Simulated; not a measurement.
CaI2 as a 1T monolayer at its r2SCAN geometry, run in a plane-wave code at 4 levels of theory. No magnetic order. The prototype was imposed, so other structures may be more stable.

The LDA input:
```yaml
crystal:
  lattice:
    - [4.517812489, 0.0, 0.0]
    - [-2.2589062445, 3.9125403851, 0.0]
    - [0.0, 0.0, 31.210161736]
  atoms:
    - { symbol: Ca, position: [0.0, 0.0, 0.2883676181] }
    - { symbol: I, position: [0.3333333333, 0.6666666667, 0.3448217636] }
    - { symbol: I, position: [0.6666666667, 0.3333333333, 0.2319134726] }
  periodic: [true, true, false]
kpoints:
  mp_grid: { grid: [6, 6, 1] }
  band_path:
    path:
      - [0.0, 0.0, 0.0]
      - [0.5, 0.0, 0.0]
      - [0.3333333333, 0.3333333333, 0.0]
      - [0.0, 0.5, 0.0]
      - [0.0, 0.3333333333, 0.0]
    npoints: 1
hamiltonian:
  xc: lda
scf:
  occupations: { method: fixed }
  n_extra_bands: 4
output:
  forces: true
  stress: true
  eigenvalues: true
```

Main results, then, where recorded, the levels near the gap in eV from the Fermi energy (columns number the bands from 0), one row a point of the path (Γ, M, K, M, Γ–M (0.67)):
```
Crystal: 3 atoms, lattice volume = 551.675 Å³
Symmetry: 12 space group operations
Space group: P-3m1 (ITA 164)
```
```
Basis set: ecut = 420 eV, 10779 PW (Γ)
k-points: 7 of 36
SCF 1 converged in 7 iterations: F = -16489.080184 eV  dr2 = 1.73e-8
Free energy (F): -16489.080184 eV
Fermi energy:    -6.906677 eV
--- Forces (eV/Å), atoms counted from 1 ---
  atom   1  Ca      0.00000      0.00000      0.00000
  atom   2  I       0.00000      0.00000    -0.32232
  atom   3  I       0.00000      0.00000      0.32232
--- 2D stress c σ (N/m, compression-positive) ---
       -1.480588       0.000000       0.000000
        0.000000      -1.480588       0.000000
        0.000000       0.000000       0.000000
  P = ½ c Tr σ = -1.4806 N/m
```
```tsv
band_19	band_20	band_21	band_22	band_23	band_24
-0.338	0.000	0.000	4.280	4.504	4.504
-0.700	-0.664	-0.664	3.736	5.283	5.457
-1.042	-0.680	-0.680	4.774	4.981	4.981
-0.700	-0.664	-0.664	3.736	5.283	5.457
-0.710	-0.466	-0.379	3.882	5.165	5.233
```

With LDA the valence top lies at Γ and the conduction bottom at M, 3.74 eV higher; the smallest vertical gap, at Γ–M (0.67 of the way from Γ), is 4.26 eV.

PBE+SOC. Against the first input these blocks differ (the band path and keys that only write files left aside):
```yaml
hamiltonian:
  xc: pbe
scf:
  occupations: { method: fixed }
  n_extra_bands: 8
magnetization:
  noncollinear: true
  spin_orbit: true
```

```
Basis set: ecut = 420 eV, 10779 PW (Γ)
k-points: 7 of 36
SCF 1 converged in 7 iterations: F = -16853.719083 eV  dr2 = 9.43e-8
Free energy (F): -16853.719083 eV
Fermi energy:    -6.368156 eV
--- Forces (eV/Å), atoms counted from 1 ---
  atom   1  Ca      0.00000      0.00000      0.00000
  atom   2  I       0.00000      0.00000      0.05281
  atom   3  I       0.00000      0.00000    -0.05281
--- 2D stress c σ (N/m, compression-positive) ---
        0.225875       0.000000       0.000000
        0.000000       0.225875       0.000000
        0.000000       0.000000       0.000000
  P = ½ c Tr σ = 0.2259 N/m
```
```tsv
band_38	band_39	band_40	band_41	band_42	band_43	band_44	band_45	band_46	band_47	band_48	band_49
-0.697	-0.697	-0.222	-0.222	0.000	0.000	4.186	4.186	4.311	4.311	4.312	4.312
-1.205	-1.205	-0.738	-0.738	-0.722	-0.722	3.559	3.559	5.102	5.102	5.256	5.256
-1.340	-1.340	-0.948	-0.948	-0.829	-0.829	4.589	4.589	4.755	4.755	4.811	4.811
-1.205	-1.205	-0.738	-0.738	-0.722	-0.722	3.559	3.559	5.102	5.102	5.256	5.256
-1.042	-1.042	-0.806	-0.806	-0.454	-0.454	3.704	3.704	4.966	4.966	5.039	5.039
```

PBE+SOC gives an indirect gap of 3.56 eV, from Γ to M; the least direct gap is 4.16 eV at Γ–M (0.67 of the way from Γ). The mean in-plane stress at these positions is +0.23 N/m, compression counted positive.

Problem. In the first input these blocks are replaced (the band path and keys that only write files left aside):
```yaml
hamiltonian:
  xc: r2scan
```
What comes out?

Solution.
```
Basis set: ecut = 500 eV, 14015 PW (Γ)
k-points: 7 of 36
SCF 1 converged in 6 iterations: F = -16883.275492 eV  dr2 = 3.63e-8
Free energy (F): -16883.275492 eV
Fermi energy:    -7.066465 eV
--- Forces (eV/Å), atoms counted from 1 ---
  atom   1  Ca      0.00000      0.00000      0.00000
  atom   2  I       0.00000      0.00000    -0.00003
  atom   3  I       0.00000      0.00000      0.00003
--- 2D stress c σ (N/m, compression-positive) ---
        0.000277       0.000000       0.000000
        0.000000       0.000277       0.000000
        0.000000       0.000000       0.000000
  P = ½ c Tr σ = 0.0003 N/m
```
```tsv
band_19	band_20	band_21	band_22	band_23	band_24
-0.322	0.000	0.000	5.188	5.188	5.188
-0.680	-0.672	-0.649	4.406	6.047	6.175
-1.029	-0.669	-0.669	5.487	5.679	5.679
-0.680	-0.672	-0.649	4.406	6.047	6.175
-0.707	-0.458	-0.368	4.560	5.890	5.945
```
r2SCAN gives an indirect gap of 4.41 eV, from Γ to M; the least direct gap is 4.93 eV at Γ–M (0.67 of the way from Γ). The mean stress is close to zero (0.00 N/m).

PBE0. Against the first input these blocks differ (the band path and keys that only write files left aside):
```yaml
hamiltonian:
  xc: pbe0
```

```
Basis set: ecut = 420 eV, 10779 PW (Γ)
k-points: 7 of 36
SCF 1 stopped early in 2 iterations: F = -16847.615687 eV  dr2 = 4.72e-4
Exchange kernel: α = 0.2500, full range, Wigner–Seitz truncation, v(0) = 25134.2906 eV·Å³, q-mesh 6×6×1
SCF 2 stopped early in 7 iterations: F = -16856.553298 eV  dr2 = 1.47e-6
hybrid outer 1: dexx = +1.283e-2 eV, tail = 3.20e-5 eV
SCF 3 converged in 6 iterations: F = -16856.553238 eV  dr2 = 4.09e-10
hybrid outer 2: dexx = +1.591e-6 eV, tail = 1.47e-8 eV, Δε = 3.81e-3 eV, ΔF = 8.01e-3 eV/Å
Free energy (F): -16856.553238 eV
Fermi energy:    -7.794830 eV
--- Forces (eV/Å), atoms counted from 1 ---
  atom   1  Ca      0.00000      0.00000      0.00000
  atom   2  I       0.00000      0.00000    -0.00856
  atom   3  I       0.00000      0.00000      0.00856
--- 2D stress c σ (N/m, compression-positive) ---
        0.064535       0.000000       0.000000
        0.000000       0.064535       0.000000
        0.000000       0.000000       0.000000
  P = ½ c Tr σ = 0.0645 N/m
```
```tsv
band_19	band_20	band_21	band_22	band_23	band_24
-0.348	0.000	0.000	6.318	6.747	6.747
-0.739	-0.734	-0.694	5.767	7.434	7.641
-1.135	-0.726	-0.726	7.006	7.230	7.230
-0.739	-0.734	-0.694	5.767	7.434	7.641
-0.766	-0.495	-0.404	5.940	7.373	7.639
```

With PBE0 the valence top lies at Γ and the conduction bottom at M, 5.77 eV higher; the smallest vertical gap, at Γ, is 6.32 eV. The mean stress, +0.1 N/m, is small, and the program warns that its thresholds are loose for a hybrid's stress.

Totals of different functionals, or with and without spin-orbit coupling, can't be compared.

Only the levels marked +SOC include spin-orbit coupling.

For some runs the program warns that the potential is rough where the density is thin, which bears on empty states near the vacuum.

Cost: 7 timed runs behind this (inputs of 3 atoms) needed 4.3 to 48 s of wall time each (median 13 s), on 2 threads of AMD EPYC 7R13 (Zen 3), plus one NVIDIA H100 GPU for 4 of the runs. For example: LDA single point, 4.3 s on 2 threads; PBE band structure, 7.1 s on 2 threads; r2SCAN single point, 13 s on 2 threads; r2SCAN relaxation, 19 s on one NVIDIA H100 GPU, with 2 threads; PBE relaxation, 20 s on one NVIDIA H100 GPU, with 2 threads; PBE0 single point, 48 s on one NVIDIA H100 GPU, with 2 threads. The times give a sense of scale, and aren't a controlled comparison. The hosts were shared, so the times are rough. The program was a development build.
